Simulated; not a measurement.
# CsI (CsCl type): a single-point run

The task is a single-point run on CsI (CsCl type). The structure is shown as the input types it.

Method: DFT PBE, scalar-relativistic, plane waves, PAW.

1 further run of the same task is left out (it didn't finish).

**1. The system as given**

The structure is cubic, space group Pm-3m (No. 221). The conventional cell has a = 4.665 Å, b = 4.665 Å, c = 4.665 Å, α = 90.00°, β = 90.00°, γ = 90.00°. Around Cs (site symmetry m-3m) lie 8 I at 4.04 Å. I (site symmetry m-3m) is surrounded by 8 Cs at 4.04 Å.

Coordinates:

```cif
data_structure
_symmetry_space_group_name_H-M 'Pm-3m'
_symmetry_Int_Tables_number 221
_cell_length_a 4.6655
_cell_length_b 4.6655
_cell_length_c 4.6655
_cell_angle_alpha 90.000
_cell_angle_beta 90.000
_cell_angle_gamma 90.000
_cell_volume 101.55
loop_
_atom_site_label
_atom_site_type_symbol
_atom_site_symmetry_multiplicity
_atom_site_Wyckoff_symbol
_atom_site_fract_x
_atom_site_fract_y
_atom_site_fract_z
_atom_site_occupancy
Cs1 Cs 1 a 0.00000 0.00000 0.00000 1
I1 I 1 b 0.50000 0.50000 0.50000 1
```

**2. The calculation**

input.yaml reads:

```yaml
crystal:
  lattice:
    - [4.6654673611, 0.0, 0.0]
    - [0.0, 4.6654673611, 0.0]
    - [0.0, 0.0, 4.6654673611]
  atoms:
    - { symbol: Cs, position: [0.0, 0.0, 0.0] }
    - { symbol: I, position: [0.5, 0.5, 0.5] }
basis:
  ecutwfc: 420
  ecutrho_ratio: 4
kpoints:
  mp_grid: { grid: [8, 8, 8] }
hamiltonian:
  xc: pbe
scf:
  occupations: { method: gaussian, width: 0.05 }
  mixing: { algorithm: anderson, beta: 1.0, ndim: 1, preconditioner: none }
  max_iter: 60
output:
  forces: true
  stress: true
```

The run is started by

```
> dft run input.yaml --threads 2 --pin off --max-ram 2662MiB --backend cpu --events-out ev --progress --plain --runs-dir out
```

What happens when this is run?

The run converged and reported no error. That alone doesn't make the input a sound one.

In the input, scf.mixing.algorithm is anderson; scf.mixing.beta is 1.0; scf.mixing.ndim is 1; scf.mixing.preconditioner is none. The risk: mixing too aggressive. Here it converged all the same; such a setting changes the road, not the converged state. Several mixing settings were changed at once, so this run can't tell how much each is to blame.

Run again and compare: delete scf.mixing.algorithm, scf.mixing.beta, scf.mixing.ndim and scf.mixing.preconditioner (the default then holds).
